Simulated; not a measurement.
Input

```yaml
crystal:
  lattice:
    - [-3.1023391455, 2.6831262729, 1.3568039223]
    - [2.6831262729, -3.1023391455, 1.3568039223]
    - [2.3268569666, 2.3268569666, -2.1245930662]
  atoms:
    - { symbol: Ru, position: [0.981302685, 0.018697315, 1.0] }
    - { symbol: Ru, position: [0.768697315, 0.231302685, 0.5] }
hamiltonian:
  xc: lda
  pseudopotentials:
    kind: paw
    paw:
      Ru: "pseudopotentials/Ru.paw"
basis:
  ecutwfc: 420
  fft_grid_basis: typed
kpoints:
  mp_grid: { grid: [19, 19, 13], shift: [0, 0, 0] }
magnetization:
  spin_polarized: false
scf:
  occupations: { method: fermi_dirac, width: 0.1 }
  lower_state_search: "off"
output:
  stress: true
```

Terminal output

```
Warning: the record states the generating functional pbe (its physics header spells it `PBE`), which answers neither for hamiltonian.xc's functional nor for the lda family's — results may be inconsistent (PPs are generated against a specific XC)
Engine: dft, x86_64-unknown-linux-gnu
Pseudopotentials: kind: paw
Pseudopotential: Ru, paw, valence charge 16, recommended cutoff 420 eV (normal) 
Functional definition: SPW92
  exchange = slater_x
  correlation = pw_c
Crystal: 2 atoms, lattice volume = 31.378 Å³
Basis set: ecut = 420 eV, 629 PW (Γ)
Bands: 20, of which v1, the nominal top of the filled ones, is band 16 counted from 1 (15 counted from 0)
Symmetry: 4 space group operations
Space group: C2/c (ITA 15), of the structure as read, at distance tolerance 3.2e-5 Å
k-points: 1240 of 4693
Non-local potential: Ru, projectors of the file, l = 0: 3, l = 1: 2, l = 2: 2, l = 3: 1
PAW form: soft (Blöchl's): semilocal exchange-correlation on the pseudo side does not see the compensation charge
PAW frozen core: Ru, regenerated for the run's functional, and the local potential with it (the file was generated under x = pbe(κ = 0.804, μ = 0.2195149727645171), c = pbe(β = 0.06672455060314922))
PAW one-centre angular grid: Ru, 590 points (default); XC on 64 Gauss nodes
Initial density: superposition of atomic densities (neutral atoms: chi_scale 0, normalization atom), corrected by the library's trained network
Initial wavefunctions: pseudopotential atomic-orbital guess
Functional: x = slater, c = lda
SCF iter   1: F=—  HF=-11515.571888 eV  |F-HF|=—  |Δ(HF+E_count)|=         —  Δρ=1.13e-2  dr2=1.79e-2  ethr=1.77e-3  ⟨swp⟩=4.9  Hψ=96659  notcnv=0
SCF iter   2: F=—  HF=-11515.569611 eV  |F-HF|=—  |Δ(HF+E_count)|=   2.28e-3  Δρ=5.89e-3  dr2=4.70e-3  ethr=5.60e-5  ⟨swp⟩=2.9  Hψ=46870  notcnv=0
SCF iter   3: F=—  HF=-11515.568685 eV  |F-HF|=—  |Δ(HF+E_count)|=   9.26e-4  Δρ=7.48e-4  dr2=2.97e-4  ethr=1.47e-5  ⟨swp⟩=2.0  Hψ=35049  notcnv=0
SCF iter   4: F=—  HF=-11515.568632 eV  |F-HF|=—  |Δ(HF+E_count)|=   5.30e-5  Δρ=3.78e-4  dr2=1.07e-4  ethr=9.27e-7  ⟨swp⟩=2.1  Hψ=45227  notcnv=0
SCF iter   5: F=—  HF=-11515.568607 eV  |F-HF|=—  |Δ(HF+E_count)|=   2.45e-5  Δρ=1.42e-4  dr2=1.20e-5  ethr=3.34e-7  ⟨swp⟩=2.0  Hψ=32997  notcnv=0
SCF iter   6: F=—  HF=-11515.568605 eV  |F-HF|=—  |Δ(HF+E_count)|=   2.17e-6  Δρ=3.46e-5  dr2=6.49e-7  ethr=3.76e-8  ⟨swp⟩=2.0  Hψ=34718  notcnv=0
SCF iter   7: F=-11515.568605 eV  HF=-11515.568605 eV  |F-HF|=1.24e-8  |Δ(HF+E_count)|=   1.31e-7  Δρ=5.68e-6  dr2=1.48e-8  ethr=3.13e-10  ⟨swp⟩=5.0  Hψ=91549  notcnv=0
SCF 1 converged in 7 iterations: F = -11515.568605 eV  dr2 = 1.48e-8
SCF converged after 7 iterations
Free energy (F): -11515.568605 eV
Harris-Foulkes:  -11515.568605 eV  (|F-HF|=1.24e-8)
Internal energy: -11515.509259 eV  (E = F + TS)
E sigma→0 (E₀):  -11515.538932 eV
Entropy (-TS):   -0.059347 eV (-29.673 meV/atom)
Fermi energy:    19.337609 eV
--- Per-component energies (eV) ---
  E_band       = -228.616818
  E_kinetic    = 1022.622860
  E_local      = -2965.250772  (includes V_loc(G=0)·N_el)
  E_nonlocal   = 697.155308
  E_hartree    = 970.005613
  E_xc         = -375.924605
  E_vxc        = -473.674010  (∫ρ·V_xc dr)
  E_paw        = -6682.547215  (= ΣΔE_a)
  E_vpaw       = -449.478925  (= ΣTr[D̂ρ^β])
  E_aug_tail   = -0.000448  (compensation charges beyond the density's cutoff)
  E_ewald      = -4182.713369
  E_core_change = 1.143370  (= ΣΔE_core)
  E_smearing   = -0.059347  (= −TS)
  E_closure    = 0.000000  (closes the sum)
  Σ components = -11515.568605   (vs F -11515.568605, Δ=0.00e0)
--- Stress (GPa, compression-positive) ---
      -29.310641       0.132576      -0.610053
        0.132576     -29.310641      -0.610053
       -0.610053      -0.610053     -25.361224
  P = ⅓ Tr σ = -27.9942 GPa (-279.942 kbar)
```

Time and hardware: the run behind this (2 atoms in its input) took 9.8 s (wall time) on 2 threads of Intel Xeon 6975P-C (Granite Rapids). The host was shared with other jobs. The program was a development build.
